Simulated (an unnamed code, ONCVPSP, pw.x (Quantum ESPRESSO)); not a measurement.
From atom to crystal: ONCV potential for palladium

ONCVPSP 4.0.1 input, shortened (lines: element, Z, core and valence counts, functional; n l f; lmax; l rc ep ncon nbas qcut; lloc lpopt rc5 dvloc0; l nproj debl; icmod fcfact rcfact), PBE, scalar-relativistic:

```
  Pd 46.00    6    3        4      upf
    1    0    2.00
    2    0    2.00
    2    1    6.00
    3    0    2.00
    3    1    6.00
    3    2   10.00
    4    0    2.00
    4    1    6.00
    4    2   10.00
    2
    0    1.60    0.00    4    7    5.90
    1    1.70    0.00    3    6    6.50
    2    2.36    0.00    4    9   11.30
    0    5    1.60    0.00
    0    0    2.00
    1    2    3.10
    2    2    2.10
    0    0.00    0.00
```

Atomic tests: cutoffs needed: 43 Ha and 47 Ha (the cutoffs (Ha) at which the residual kinetic energy of the hardest occupied pseudo-wave falls to 1 and 0.1 mHa per electron); ghost test: no bound ghost flagged; GHOST(+) flagged for d at 4.4 eV; configuration tests: 4 of 4 tests not solved or not reliable.

Crystal test: bcc Pd in pw.x 7.5, no spin, 15³ k-points, Fermi–Dirac smearing 0.01 Ry, cutoffs 110/440 Ry. The reference is all-electron LAPW (unnamed code) with the same functional, mesh and smearing; V0 and B0 come from Birch–Murnaghan fits to the pressures at five volumes. Errors are pseudo minus all-electron; Δ is the rms difference of the E(V) curves that follow from these fits, minima aligned, over ±6 % about the mean V0. Mesh and smearing are coarse, so the numbers serve the comparison and aren't converged zero-temperature values; the lattice is a test structure that the element need not adopt.

All-electron: a0 = 3.140 Å (V0 = 15.49 Å³/atom), B0 = 161.1 GPa.

Problem. How far does the potential miss the all-electron equation of state?

Solution. mean pressure error (GPa): -29.12. The pressure does not cross zero within the volumes sampled, so no fit is given. This is a poor potential for the solid. The generator flags a localised state at positive energy (d at 4 eV). Atomic configuration tests: 4 of 4 tests not solved or not reliable.

| V (Å³/atom) | P all-electron (GPa) | P pseudo (GPa) |
| --- | --- | --- |
| 14.737 | 9.15 | -24.92 |
| 15.125 | 4.05 | -27.28 |
| 15.513 | -0.29 | -29.16 |
| 15.901 | -3.96 | -30.63 |
| 16.289 | -7.08 | -31.75 |

Problem. At the middle volume, how do free energy and pressure move when the wave cutoff is lowered (ecutrho kept at four times it)?

Solution.

```json
{"cutoff (Ry)": "50", "shift of F (meV/atom)": "+44799.8", "shift of P (GPa)": "-575.88"}
{"cutoff (Ry)": "66", "shift of F (meV/atom)": "+10223.4", "shift of P (GPa)": "-689.23"}
{"cutoff (Ry)": "88", "shift of F (meV/atom)": "+130.1", "shift of P (GPa)": "-19.09"}
```

The 8 pw.x runs together took about 3.5 min on one core of a shared server CPU.
